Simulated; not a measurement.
Phonon dispersion of LaB6

Method: DFT PBE, scalar-relativistic, plane waves, PAW. Cutoff 420 eV, 8×8×8 k-points (Γ-centred), Gaussian smearing of 0.10 eV. No spin polarisation. Phonons by linear response, acoustic sum rule imposed.

The cell, relaxed at this level:
```yaml
crystal:
  lattice:
    - [4.15475, 0.00000, 0.00000]
    - [0.00000, 4.15475, 0.00000]
    - [0.00000, 0.00000, 4.15475]
  atoms:
    - { symbol: La, position: [0.50000, 0.50000, 0.50000] }
    - { symbol: B, position: [0.69983, 0.00000, 0.00000] }
    - { symbol: B, position: [0.30017, 0.00000, 0.00000] }
    - { symbol: B, position: [0.00000, 0.00000, 0.69983] }
    - { symbol: B, position: [0.00000, 0.00000, 0.30017] }
    - { symbol: B, position: [0.00000, 0.30017, 0.00000] }
    - { symbol: B, position: [0.00000, 0.69983, 0.00000] }
```

The structure comes from a generated guess, relaxed at this level; another structure or a mixture of phases may lie lower. In a metal, frequencies and elastic constants depend on the k mesh and the smearing, soft modes and shear constants most. Some empty bands missed the eigensolver's threshold. The q mesh is coarse, so values between its points are rough.

Force constants from linear response on a 2×2×2 q mesh.

Path: Γ–X–M–Γ–R–X | R–M. Only the points of the 2×2×2 mesh were computed; the rest is interpolation, which is rough on so few points. On the mesh no mode is imaginary. Distance along the path (Å⁻¹), then the branches (cm⁻¹, negative for imaginary):
```
0.000  0 0 0 182 182 182 504 504 504 570 570 570 690 690 690 843 843 843 1110 1110 1252
0.189  44 44 76 187 187 225 495 495 505 566 566 569 689 690 690 839 851 851 1108 1111 1247
0.378  76 76 98 206 206 326 471 471 508 558 558 568 688 695 695 826 868 868 1103 1114 1232
0.567  91 91 102 234 234 415 441 441 510 550 550 567 688 701 701 809 883 883 1097 1120 1214
0.756  95 95 102 249 249 426 426 450 511 548 548 567 687 704 704 799 889 889 1095 1124 1206
0.945  95 97 103 256 292 383 427 470 527 529 550 577 687 702 705 795 885 895 1098 1125 1201
1.134  95 102 105 274 330 379 430 477 491 559 563 585 688 698 710 780 875 907 1107 1127 1189
1.323  95 107 108 290 299 433 453 453 479 578 586 588 691 694 716 754 867 919 1121 1130 1172
1.512  95 110 110 275 313 434 434 479 479 588 594 594 693 693 718 737 864 923 1131 1131 1161
1.780  95 105 107 285 301 442 452 455 462 569 576 588 692 693 712 770 868 914 1117 1126 1181
2.047  89 94 103 233 305 366 430 463 510 533 564 584 691 692 699 817 866 889 1107 1116 1214
2.314  59 71 88 193 222 240 480 489 512 552 565 577 689 691 691 840 852 859 1108 1111 1241
2.582  0 0 0 182 182 182 504 504 504 570 570 570 690 690 690 843 843 843 1110 1110 1252
2.909  77 77 94 228 228 257 465 498 498 557 557 581 689 691 691 846 846 866 1109 1109 1236
3.236  98 98 103 313 313 389 411 476 476 565 565 590 692 692 692 830 830 908 1117 1117 1198
3.564  106 106 106 301 301 310 536 536 540 584 584 593 685 685 688 778 778 939 1133 1133 1159
3.891  107 107 107 272 272 272 593 593 593 599 599 599 678 678 678 733 733 947 1142 1142 1142
4.159  105 106 107 288 292 305 541 542 583 587 587 592 682 685 688 750 780 942 1135 1139 1152
4.426  101 102 107 327 339 341 426 478 547 569 572 590 684 696 700 774 840 925 1118 1132 1175
4.693  97 97 103 287 307 378 393 498 512 537 555 582 686 702 704 792 878 902 1101 1126 1197
4.961  95 95 102 249 249 426 426 450 511 548 548 567 687 704 704 799 889 889 1095 1124 1206
5.055  106 107 107 272 277 277 583 592 592 593 597 597 679 679 680 733 743 946 1142 1142 1143
5.244  103 108 108 273 311 311 499 573 573 591 594 594 684 684 691 734 791 942 1138 1138 1148
5.433  99 109 109 274 364 364 398 536 536 590 594 594 690 690 706 736 833 934 1134 1134 1155
5.622  96 110 110 275 324 420 420 492 492 588 594 594 692 692 717 737 860 925 1131 1131 1160
```

Cost: the PBE phonon run behind this took 79 s of wall time on 3 threads of Intel Xeon 6975P-C (Granite Rapids), with a peak memory of 1 GiB. The command was `dft run input.yaml --threads 3 --pin off --max-ram 7680MiB --backend cpu --events-out ev --progress --plain --runs-dir out`. The host was shared with other jobs. The program was a development build.
